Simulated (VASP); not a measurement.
A run of VASP 6.6.1:

Contents of INCAR:

```
PREC = Accurate
ENCUT = 520
EDIFF = 1E-6
ISMEAR = 0
SIGMA = 0.02
LREAL = F
LASPH = T
NELM = 100
ALGO = Fast
ISIF = 2
LWAVE = F
LCHARG = T
LDIPOL = T
IDIPOL = 3
DIPOL = 0.5 0.5 0.500
GGA = PE
IVDW = 12
LELF = T
LVHAR = T
LVACPOTAV = T
NBANDS = 16
```

The input KPOINTS:

```
Automatic mesh
0
Gamma
  9 9 1
```

Contents of POSCAR:

```
InP
1.0
    4.2256701244      0.0000000000      0.0000000000
   -2.1128350622      3.6595376757      0.0000000000
    0.0000000000      0.0000000000     28.0000000000
In P
1 1
Direct
    0.3333333333      0.6666666667      0.5088928571
    0.6666666667      0.3333333333      0.4911071429
```

Potentials or basis: VASP PAW PBE potentials, release 64 (In_d, P).

Launch:

```bash
$ cat potpaw_PBE.64/In_d/POTCAR potpaw_PBE.64/P/POTCAR > POTCAR
$ mpirun -np 1 vasp_std > vasp.out
```

Hardware: 1 thread of AMD EPYC 9R45 96-Core Processor (Zen 5) (shared host).

Q: Estimate the wall time of this run.

A: Wall time 110 s on 1 thread of AMD EPYC 9R45 96-Core Processor (Zen 5), on a shared host, peak memory 0.49 GiB. Counts: scf iterations 24, k points 12.
